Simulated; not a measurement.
The cell is AlB₃Sb₄ as one 8-atom ordering (Pmm2) on the zincblende lattice; cell and atoms were relaxed with r2SCAN. It is orthorhombic, Pmm2 (No. 25); conventional cell a = 3.851 Å, b = 7.799 Å, c = 5.515 Å, 20.71 Å³ an atom. B is surrounded by 4 Sb at 2.32–2.34 Å; Sb is surrounded by 3 B at 2.27–2.32 Å and 1 Al at 2.60 Å; B is surrounded by 4 Sb at 2.27–2.33 Å; Sb is surrounded by 4 B at 2.33 Å; Al is surrounded by 4 Sb at 2.56–2.60 Å; Sb is surrounded by 2 B at 2.34 Å and 2 Al at 2.56 Å.

The questions ask for values computed with an electronic-structure code on this geometry. The cell comes from a prototype generator: it can be a known phase or a hypothetical one. No magnetic order is allowed.

(1) What gap does PBE give, and where are the band edges?

(2) How does the gap change from PBE to PBE+SOC (6×4×6)?

(3) Estimate the gap with HSE06 on 4×2×4.

(4) Roughly how does the cost of the HSE06 run (4×2×4) compare with r2SCAN's (6×4×6)?

Answers

(1) PBE gives a direct gap of 0.06 eV at Γ. (With 0.02 eV of smearing so small a gap leaves both edges partly filled, and it could close between the points sampled.)

(2) The PBE+SOC gap is direct at Γ: 0.04 eV. (With 0.02 eV of smearing so small a gap leaves both edges partly filled, and it could close between the points sampled.) The gap differs by -0.02 eV from PBE's.

(3) With HSE06 the gap is 0.59 eV and direct, at Γ. The gap differs by +0.53 eV from PBE's.

(4) About 6 times as much (8 core-minutes against 90 core-seconds, on 4 threads of Arm Neoverse V1 (shared host)).

Only the levels marked +SOC include spin-orbit coupling.

The meshes of the hybrids are coarse, so their gaps aren't converged to the digits shown.

Small gaps with spin-orbit coupling can be splittings of inverted bands, not the fundamental gap; semilocal functionals often invert bands that the real crystal keeps in order.

Gaps under 0.1 eV (PBE, PBE+SOC) can't be told from a closed one: the bands may be in normal order or already inverted, which a gap's size doesn't show.
